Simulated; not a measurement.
The calculation used an electronic-structure code, DFT PBE, scalar-relativistic, plane waves, PAW. All cells share a 420 eV cutoff and Γ-centred k meshes spaced about 0.3 Å⁻¹ or finer (0.25 for metals, 2π included). No spin polarisation.

These are static total energies at zero pressure.

Two forms of SiB5C were relaxed alike.

1.

```cif
data_structure
_symmetry_space_group_name_H-M 'C2/m'
_symmetry_Int_Tables_number 12
_cell_length_a 9.0825
_cell_length_b 5.7208
_cell_length_c 5.9509
_cell_angle_alpha 90.000
_cell_angle_beta 124.635
_cell_angle_gamma 90.000
_cell_volume 254.41
loop_
_atom_site_label
_atom_site_type_symbol
_atom_site_symmetry_multiplicity
_atom_site_Wyckoff_symbol
_atom_site_fract_x
_atom_site_fract_y
_atom_site_fract_z
_atom_site_occupancy
Si1 Si 4 i 0.99768 0.00000 0.68251 1
B1 B 8 j 0.18063 0.83033 0.02789 1
B2 B 4 i 0.72545 0.50000 0.32198 1
B3 B 8 j 0.92847 0.27398 0.81754 1
C1 C 4 i 0.86512 0.50000 0.63890 1
```

2.

```cif
data_structure
_symmetry_space_group_name_H-M 'C2/m'
_symmetry_Int_Tables_number 12
_cell_length_a 8.6566
_cell_length_b 6.1987
_cell_length_c 5.0059
_cell_angle_alpha 90.000
_cell_angle_beta 112.614
_cell_angle_gamma 90.000
_cell_volume 247.97
loop_
_atom_site_label
_atom_site_type_symbol
_atom_site_symmetry_multiplicity
_atom_site_Wyckoff_symbol
_atom_site_fract_x
_atom_site_fract_y
_atom_site_fract_z
_atom_site_occupancy
Si1 Si 4 i 0.40355 0.00000 0.60326 1
B1 B 8 j 0.17063 0.15374 0.98594 1
B2 B 4 i 0.18082 0.00000 0.28862 1
B3 B 8 j 0.45326 0.27599 0.81133 1
C1 C 4 i 0.00835 0.00000 0.66748 1
```

Problem. Which form is favoured at zero pressure, and by what margin per atom?

Solution. Cell 1 is lower, by 12 meV/atom. Cell 1 has space group C2/m (No. 12), 9.1 Å³/atom and no gap on its mesh; cell 2 has space group C2/m (No. 12), 8.9 Å³/atom and a gap of 1.44 eV. Counting B or Si atoms around C (for each partner element, those within 1.25 times its shortest distance or 1.15 times the sum of covalent radii, where it is the nearest in units of that sum or under 1.3), cell 1 has C 3 and cell 2 has C 5. Cell 1 holds Si–Si pairs (shortest 2.20 Å) and B–B nets (shortest 1.74 Å); cell 2 holds Si–Si pairs (shortest 2.28 Å), B–B nets (shortest 1.75 Å) and C–C pairs (shortest 1.63 Å). Even the lower one lies +0.16 eV/atom against the reference forms of the elements (uncorrected), so neither is stable at this level. In cell 1, Si is surrounded by 5 B at 2.01–2.02 Å and 1 Si at 2.20 Å; B on a site of symmetry 1 is surrounded by 3 B at 1.74–1.83 Å, 2 B at 1.94–1.98 Å and 1 Si at 2.01 Å; C is surrounded by 3 B at 1.56 Å; 2 more sites not described. In cell 2, Si is surrounded by 3 B at 1.96–1.97 Å and 1 Si at 2.28 Å; B on a site of symmetry 1 is surrounded by 4 B at 1.76–1.80 Å, 1 B at 1.91 Å and 1 C at 1.92 Å; C has 1 C at 1.63 Å, 3 B at 1.71–1.73 Å and 2 B at 1.92 Å; 2 more sites not described. Both come from trial cells of a structure search, whose lowest cell (C2/m, 8.9 Å³/atom) lies 139 meV/atom below the lower of the two.

For metals, differences of a few meV/atom aren't resolved. Kohn–Sham gaps at this level usually fall short of measured ones. Trial moments fell under 0.15 μB along the way in C2/m; another start might hold them. Cells relaxed within their symmetry can be saddle points. Some structure types and database cells were kept out of the candidates from the start, so a known form may be missing.

Wall time of the runs with 14 atoms in the input, where recorded: PBE single point (2 runs), 54 to 59 s each; PBE cell relaxation (3 runs), 60 s to 5 min each. They ran on one thread of Intel Xeon at 2.5 GHz (Skylake/Cascade Lake). Launch command: `dft run input.yaml --threads 1 --pin off --max-ram 2560MiB --backend cpu --events-out ev --progress --plain --runs-dir out`. The times give a sense of scale, and aren't a controlled comparison. The hosts were shared, so the times are rough. The program was a development build.
